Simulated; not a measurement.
Input file:

```yaml
crystal:
  lattice:
    - [3.9846825736, 0.0, 0.0]
    - [-1.9923412868, 3.4508363347, 0.0]
    - [0.0, 0.0, 32.0]
  atoms:
    - { symbol: Mg, position: [0.0, 0.0, 0.5] }
    - { symbol: Br, position: [0.3333333333, 0.6666666667, 0.5522291936] }
    - { symbol: Br, position: [0.3333333333, 0.6666666667, 0.4477708064] }
  periodic: [true, true, false]
basis:
  ecutwfc: 420
kpoints:
  mp_grid: { grid: [9, 9, 1] }
  band_path:
    path:
      - [0, 0, 0]
      - [0.5, 0, 0]
      - [0.333333333333, 0.333333333333, 0]
      - [0, 0, 0]
    npoints: 8
hamiltonian:
  xc: pbe
  dispersion: d3bj
scf:
  occupations: { method: gaussian, width: 0.02 }
output:
  forces: true
  stress: true
  eigenvalues: true
relax:
  adjacent_minimum: "off"
  f_tol: 0.01
  max_steps: 40
```

It can be run as
```bash
dft run input.yaml --threads 1 --pin off --backend cpu --events-out ev --progress --plain --runs-dir out  # memory cap (--max-ram) not shown
```

Level of theory: DFT PBE+D3(BJ), scalar-relativistic, plane waves, PAW.

From the run's log, abridged:

```
Warning: output.stress: scf.convergence.dr2_threshold = 1e-7 eV (the SCF's general default) is looser than the 3e-10 eV advised for a printed stress (1e-10 eV for each atom of the cell: 3). ...
Pseudopotentials: kind: paw
Pseudopotential: Mg, paw, valence charge 10, recommended cutoff 420 eV (normal)
Pseudopotential: Br, paw, valence charge 7, recommended cutoff 420 eV (normal)
Functional definition: PBE
Crystal: 3 atoms, lattice volume = 440.016 Å³
Basis set: ecut = 420 eV, 8687 PW (Γ), exchange–correlation on 54×54×432 points (8 copies of the dense FFT grid, shifted against one another)
Bands: 16, of which v1, the nominal top of the filled ones, is band 12 counted from 1 (11 counted from 0)
Symmetry: 12 space group operations
Space group: P-6m2 (ITA 187), of the structure as read, at distance tolerance 7.6e-5 Å
k-points: 12 of 81 (time reversal used)
Initial density: superposition of atomic densities (neutral atoms: chi_scale 0, normalization atom), corrected by the library's trained network
Initial wavefunctions: pseudopotential atomic-orbital guess
Functional: x = pbe(κ = 0.804, μ = 0.21951497), c = pbe(β = 0.06672455)
SCF iter   1: F=—  HF=-7494.567103 eV  |F-HF|=—  |Δ(HF+E_count)|=         —  Δρ=4.94e-4  dr2=1.77e-3  ethr=1.77e-3  ⟨swp⟩=17.8  Hψ=2009  notcnv=0
SCF iter   2: F=—  HF=-7494.568321 eV  |F-HF|=—  |Δ(HF+E_count)|=   1.22e-3  Δρ=2.09e-4  dr2=2.18e-4  ethr=7.37e-6  ⟨swp⟩=4.7  Hψ=677  notcnv=0
SCF iter   3: F=—  HF=-7494.568678 eV  |F-HF|=—  |Δ(HF+E_count)|=   3.57e-4  Δρ=6.91e-5  dr2=2.06e-5  ethr=9.10e-7  ⟨swp⟩=2.8  Hψ=334  notcnv=0
SCF iter   4: F=—  HF=-7494.568773 eV  |F-HF|=—  |Δ(HF+E_count)|=   9.58e-5  Δρ=2.93e-5  dr2=6.14e-6  ethr=8.57e-8  ⟨swp⟩=3.4  Hψ=418  notcnv=0
SCF iter   5: F=-7494.568807 eV  HF=-7494.568807 eV  |F-HF|=5.80e-7  |Δ(HF+E_count)|=   3.39e-5  Δρ=8.67e-6  dr2=1.45e-6  ethr=2.56e-8  ⟨swp⟩=3.0  Hψ=352  notcnv=0
SCF iter   6: F=-7494.568807 eV  HF=-7494.568807 eV  |F-HF|=6.89e-8  |Δ(HF+E_count)|=   1.32e-7  Δρ=3.10e-6  dr2=6.21e-8  ethr=6.06e-9  ⟨swp⟩=8.8  Hψ=1084  notcnv=0
SCF iter   7: F=-7494.568807 eV  HF=-7494.568807 eV  |F-HF|=3.48e-9  |Δ(HF+E_count)|=   9.27e-8  Δρ=4.27e-7  dr2=6.92e-10  ethr=2.59e-10  ⟨swp⟩=3.8  Hψ=729  notcnv=0
SCF 1 converged in 7 iterations: F = -7494.568807 eV  dr2 = 6.92e-10
relax step   1: F+E_penalty+E_count = -7494.56880749 eV  Δ(F+E_penalty+E_count) = +0.000e0 eV  max|allowed force component| = 2.021e-1 eV/Å  Δτ_max = 0.0000 Å  (7 SCF iters, dr2 threshold 2.50e-6 eV, accepted)
Initial density: handed on by an earlier stage of this run
Initial wavefunctions: those handed on with the density
SCF iter   1: F=—  HF=-7494.569889 eV  |F-HF|=—  |Δ(HF+E_count)|=         —  Δρ=7.59e-4  dr2=4.20e-3  ethr=1.43e-5  ⟨swp⟩=3.2  Hψ=993  notcnv=0
SCF iter   2: F=—  HF=-7494.568921 eV  |F-HF|=—  |Δ(HF+E_count)|=   9.68e-4  Δρ=3.27e-4  dr2=8.75e-4  ethr=1.43e-5  ⟨swp⟩=3.2  Hψ=332  notcnv=0
SCF iter   3: F=—  HF=-7494.568800 eV  |F-HF|=—  |Δ(HF+E_count)|=   1.20e-4  Δρ=1.68e-4  dr2=1.38e-4  ethr=3.64e-6  ⟨swp⟩=2.8  Hψ=336  notcnv=0
SCF iter   4: F=—  HF=-7494.568787 eV  |F-HF|=—  |Δ(HF+E_count)|=   1.35e-5  Δρ=7.50e-5  dr2=2.65e-5  ethr=5.74e-7  ⟨swp⟩=2.1  Hψ=264  notcnv=0
SCF iter   5: F=-7494.568785 eV  HF=-7494.568786 eV  |F-HF|=3.33e-7  |Δ(HF+E_count)|=   1.17e-6  Δρ=1.64e-5  dr2=1.19e-6  ethr=1.06e-8  ⟨swp⟩=9.2  Hψ=1351  notcnv=0
SCF 2 converged in 5 iterations: F = -7494.568785 eV  dr2 = 1.19e-6
relax step   2: F+E_penalty+E_count = -7494.56878517 eV  Δ(F+E_penalty+E_count) = +2.233e-5 eV  max|allowed force component| = 2.147e-1 eV/Å  Δτ_max = 0.0508 Å  (5 SCF iters, dr2 threshold 2.55e-6 eV, rejected (line search))
SCF iter   1: F=—  HF=-7494.569869 eV  |F-HF|=—  |Δ(HF+E_count)|=         —  Δρ=7.26e-4  dr2=3.93e-3  ethr=1.75e-4  ⟨swp⟩=5.2  Hψ=647  notcnv=0
SCF iter   2: F=—  HF=-7494.568948 eV  |F-HF|=—  |Δ(HF+E_count)|=   9.21e-4  Δρ=3.27e-4  dr2=8.97e-4  ethr=1.64e-5  ⟨swp⟩=3.6  Hψ=473  notcnv=0
SCF iter   3: F=—  HF=-7494.568747 eV  |F-HF|=—  |Δ(HF+E_count)|=   2.01e-4  Δρ=1.69e-4  dr2=1.46e-4  ethr=3.74e-6  ⟨swp⟩=2.5  Hψ=314  notcnv=0
SCF iter   4: F=—  HF=-7494.568730 eV  |F-HF|=—  |Δ(HF+E_count)|=   1.68e-5  Δρ=7.40e-5  dr2=2.47e-5  ethr=6.06e-7  ⟨swp⟩=2.3  Hψ=277  notcnv=0
SCF iter   5: F=—  HF=-7494.568808 eV  |F-HF|=—  |Δ(HF+E_count)|=   7.74e-5  Δρ=1.76e-5  dr2=1.64e-6  ethr=1.03e-7  ⟨swp⟩=2.2  Hψ=276  notcnv=0
SCF iter   6: F=-7494.568807 eV  HF=-7494.568807 eV  |F-HF|=2.37e-8  |Δ(HF+E_count)|=   1.10e-7  Δρ=2.34e-6  dr2=4.73e-8  ethr=4.17e-10  ⟨swp⟩=8.6  Hψ=1350  notcnv=0
SCF 3 converged in 6 iterations: F = -7494.568807 eV  dr2 = 4.73e-8
relax step   3: F+E_penalty+E_count = -7494.56880747 eV  Δ(F+E_penalty+E_count) = +2.112e-8 eV  max|allowed force component| = 2.021e-1 eV/Å  Δτ_max = 0.0000 Å  (6 SCF iters, accepted)
SCF iter   1: F=—  HF=-7494.569921 eV  |F-HF|=—  |Δ(HF+E_count)|=         —  Δρ=7.42e-4  dr2=4.04e-3  ethr=1.64e-4  ⟨swp⟩=5.3  Hψ=663  notcnv=0
SCF iter   2: F=—  HF=-7494.568922 eV  |F-HF|=—  |Δ(HF+E_count)|=   1.00e-3  Δρ=3.29e-4  dr2=8.45e-4  ethr=1.68e-5  ⟨swp⟩=3.5  Hψ=464  notcnv=0
SCF iter   3: F=—  HF=-7494.568806 eV  |F-HF|=—  |Δ(HF+E_count)|=   1.16e-4  Δρ=1.67e-4  dr2=1.36e-4  ethr=3.52e-6  ⟨swp⟩=2.8  Hψ=340  notcnv=0
SCF iter   4: F=—  HF=-7494.568791 eV  |F-HF|=—  |Δ(HF+E_count)|=   1.50e-5  Δρ=7.39e-5  dr2=2.60e-5  ethr=5.66e-7  ⟨swp⟩=2.2  Hψ=253  notcnv=0
SCF iter   5: F=-7494.568790 eV  HF=-7494.568790 eV  |F-HF|=4.62e-8  |Δ(HF+E_count)|=   9.88e-7  Δρ=1.47e-5  dr2=7.32e-7  ethr=1.06e-8  ⟨swp⟩=9.1  Hψ=1308  notcnv=0
SCF 4 converged in 5 iterations: F = -7494.568790 eV  dr2 = 7.32e-7
relax step   4: F+E_penalty+E_count = -7494.56878979 eV  Δ(F+E_penalty+E_count) = +1.769e-5 eV  max|allowed force component| = 2.147e-1 eV/Å  Δτ_max = 0.0508 Å  (5 SCF iters, dr2 threshold 2.55e-6 eV, rejected (line search))
SCF iter   1: F=—  HF=-7494.574292 eV  |F-HF|=—  |Δ(HF+E_count)|=         —  Δρ=3.76e-4  dr2=1.00e-3  ethr=4.51e-5  ⟨swp⟩=5.2  Hψ=648  notcnv=0
SCF iter   2: F=—  HF=-7494.574046 eV  |F-HF|=—  |Δ(HF+E_count)|=   2.45e-4  Δρ=1.63e-4  dr2=2.10e-4  ethr=4.18e-6  ⟨swp⟩=2.7  Hψ=413  notcnv=0
SCF iter   3: F=—  HF=-7494.574000 eV  |F-HF|=—  |Δ(HF+E_count)|=   4.65e-5  Δρ=8.31e-5  dr2=3.54e-5  ethr=8.73e-7  ⟨swp⟩=2.8  Hψ=328  notcnv=0
SCF iter   4: F=—  HF=-7494.574077 eV  |F-HF|=—  |Δ(HF+E_count)|=   7.67e-5  Δρ=3.74e-5  dr2=7.14e-6  ethr=1.47e-7  ⟨swp⟩=2.2  Hψ=265  notcnv=0
SCF iter   5: F=—  HF=-7494.574076 eV  |F-HF|=—  |Δ(HF+E_count)|=   2.11e-7  Δρ=7.69e-6  dr2=1.89e-7  ethr=2.97e-8  ⟨swp⟩=2.1  Hψ=265  notcnv=0
SCF iter   6: F=-7494.574076 eV  HF=-7494.574076 eV  |F-HF|=1.72e-9  |Δ(HF+E_count)|=   1.78e-8  Δρ=1.17e-6  dr2=4.34e-9  ethr=4.17e-10  ⟨swp⟩=10.2  Hψ=1094  notcnv=0
SCF 5 converged in 6 iterations: F = -7494.574076 eV  dr2 = 4.34e-9
relax step   5: F+E_penalty+E_count = -7494.57407633 eV  Δ(F+E_penalty+E_count) = -5.269e-3 eV  max|allowed force component| = 1.019e-2 eV/Å  Δτ_max = 0.0245 Å  (6 SCF iters, accepted)
SCF iter   1: F=—  HF=-7494.574062 eV  |F-HF|=—  |Δ(HF+E_count)|=         —  Δρ=1.71e-5  dr2=2.19e-6  ethr=9.08e-8  ⟨swp⟩=2.2  Hψ=516  notcnv=0
SCF iter   2: F=—  HF=-7494.574089 eV  |F-HF|=—  |Δ(HF+E_count)|=   2.71e-5  Δρ=7.32e-6  dr2=4.31e-7  ethr=9.14e-9  ⟨swp⟩=2.3  Hψ=371  notcnv=0
SCF iter   3: F=-7494.574089 eV  HF=-7494.574089 eV  |F-HF|=3.05e-8  |Δ(HF+E_count)|=   9.95e-8  Δρ=3.69e-6  dr2=7.07e-8  ethr=4.17e-10  ⟨swp⟩=10.0  Hψ=1117  notcnv=0
SCF 6 converged in 3 iterations: F = -7494.574089 eV  dr2 = 7.07e-8
relax step   6: F+E_penalty+E_count = -7494.57408902 eV  Δ(F+E_penalty+E_count) = -1.269e-5 eV  max|allowed force component| = 2.405e-4 eV/Å  Δτ_max = 0.0012 Å  (3 SCF iters, accepted)
SCF converged after 3 iterations
Free energy (F): -7494.574089 eV
Harris-Foulkes:  -7494.574089 eV  (|F-HF|=3.05e-8)
Internal energy: -7494.574089 eV  (E = F + TS)
E sigma→0 (E₀):  -7494.574089 eV
Fermi energy:    -5.624767 eV
--- Per-component energies (eV) ---
  E_band       = -646.870188
  E_kinetic    = 340.934449
  E_local      = -26546.799118  (includes V_loc(G=0)·N_el)
  E_nonlocal   = 235.673053
  E_hartree    = 12809.982512
  E_xc         = -557.016377
  E_vxc        = -243.240311  (∫ρ·V_xc dr)
  E_paw        = -4786.736829  (= ΣΔE_a)
  E_vpaw       = -53.394449  (= ΣTr[D̂ρ^β])
  E_aug_tail   = -0.000001  (compensation charges beyond the density's cutoff)
  E_ewald      = 11009.901876
  E_disp       = -0.513653  (pairwise vdW)
  E_smearing   =  0.000000  (= −TS)
--- Forces (eV/Å), atoms counted from 1 ---
  atom   1  Mg     0.00000000     0.00000000     0.00000000
  atom   2  Br     0.00000000     0.00000000    -0.00024051
  atom   3  Br     0.00000000     0.00000000     0.00024051
--- 2D stress c σ (N/m, compression-positive) ---
       -3.181778       0.000000       0.000000
        0.000000      -3.181778       0.000000
        0.000000       0.000000       0.000000
  P = ½ c Tr σ = -3.1818 N/m
--- Band table (eV; the first three rows and the last of 12) ---
  k-point 0: bands = ["-82.4973", "-49.2560", "-49.2560", "-49.2372", "-20.8394", "-20.3721", "-10.3145", "-7.9450", "-7.9450", "-7.6786", "-7.4609", "-7.4609", "-4.0056", "-1.5620 (-1.5620°)", "-0.3971", "-0.1151"]
  k-point 1: bands = ["-82.4973", "-49.2561", "-49.2560", "-49.2372", "-20.8035", "-20.3429", "-10.2625", "-8.3419", "-8.0157", "-7.7782", "-7.6310", "-7.5194", "-3.5957", "-1.1578 (-1.1578°)", "-0.3290", "0.0517"]
  k-point 2: bands = ["-82.4973", "-49.2566", "-49.2561", "-49.2371", "-20.7101", "-20.2672", "-10.1512", "-9.0836", "-8.4376", "-8.1844", "-7.6607", "-7.5256", "-2.9398", "-0.8790 (-0.8790°)", "-0.3833", "0.0008"]
  k-point 11: bands = ["-82.4973", "-49.2571", "-49.2569", "-49.2369", "-20.4706", "-20.0750", "-10.0333", "-9.6395", "-9.4033", "-9.0524", "-8.8173", "-7.2440", "-2.1646", "-1.7519", "1.5329", "1.7874"]
  ° read free of the cell's end (the report's vacuum.weakly_bound_levels)
--- Relaxed structure (6 steps of the walk, 4 accepted, 0 SCFs on fresh bases) ---
  F+E_penalty+E_count = -7494.57408902 eV   max|allowed force component| = 2.405e-4 eV/Å
  cell:  # Å, volume = 440.0156 Å³
    - [3.98468257, 0.0, 0.0]
    - [-1.99234128, 3.45083633, 0.0]
    - [0.0, 0.0, 32.0]
  atoms:
    - { symbol: Mg, position: [0.0, 0.0, 0.5] }
    - { symbol: Br, position: [0.33333333, 0.66666666, 0.55142515] }
    - { symbol: Br, position: [0.33333333, 0.66666666, 0.44857484] }
```

The relaxation met its thresholds.

Run time: the PBE+D3(BJ) relaxation behind this (3 atoms in its input) needed 49 s on one thread (processor not recorded). The program was a development build.
